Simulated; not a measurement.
Method: DFT PBE, scalar-relativistic, plane waves, PAW. All cells share a 420 eV cutoff and Γ-centred k meshes spaced at most about 0.3 Å⁻¹ (about 0.25 or finer for metals, 2π included). No spin polarisation.

All energies are static (0 K, no zero-point motion).

Compare these two cells of ScB4, each relaxed at this level.

1.

```yaml
crystal:
  lattice:
    - [4.02033, 0.00000, 0.00000]
    - [0.00000, 4.02033, 0.00000]
    - [0.00000, 0.00000, 3.08487]
  atoms:
    - { symbol: Sc, position: [0.00000, 0.00000, 0.50000] }
    - { symbol: B, position: [0.20227, 0.50000, 0.00000] }
    - { symbol: B, position: [0.79773, 0.50000, 0.00000] }
    - { symbol: B, position: [0.50000, 0.20227, 0.00000] }
    - { symbol: B, position: [0.50000, 0.79773, 0.00000] }
```

2.

```yaml
crystal:
  lattice:
    - [3.91871, 0.00000, 0.00000]
    - [0.00000, 3.91871, 0.00000]
    - [0.00000, 0.00000, 3.91871]
  atoms:
    - { symbol: Sc, position: [0.00000, 0.00000, 0.00000] }
    - { symbol: B, position: [0.34486, 0.34486, 0.34486] }
    - { symbol: B, position: [0.65514, 0.65514, 0.34486] }
    - { symbol: B, position: [0.34486, 0.65514, 0.65514] }
    - { symbol: B, position: [0.65514, 0.34486, 0.65514] }
```

Problem. Which would you expect to be lower, and how large is the difference?

Solution. Cell 1 is lower, by 1.21 eV/atom. Cell 1 has space group P4/mmm (No. 123), 10.0 Å³/atom and no gap on its mesh; cell 2 has space group P-43m (No. 215), 12.0 Å³/atom and no gap. Counting B atoms around Sc (those within 1.25 times the shortest such distance or 1.15 times the sum of covalent radii, 1.27 where that leaves under three), cell 1 has Sc 16 and cell 2 has Sc 4. Cell 1 holds B–B nets (shortest 1.63 Å); cell 2 holds B–B units of three or more atoms (shortest 1.72 Å). The denser one is the lower, and pressure would at first widen the difference. Both come from invented guesses. The lowest form computed isn't among them: it has space group I4/mmm (No. 139), 7.9 Å³/atom and lies 86 meV/atom below the best shown.

Cells relaxed within their symmetry can be saddle points. Some structure types and database cells were kept out of the candidates from the start, so a known form may be missing.
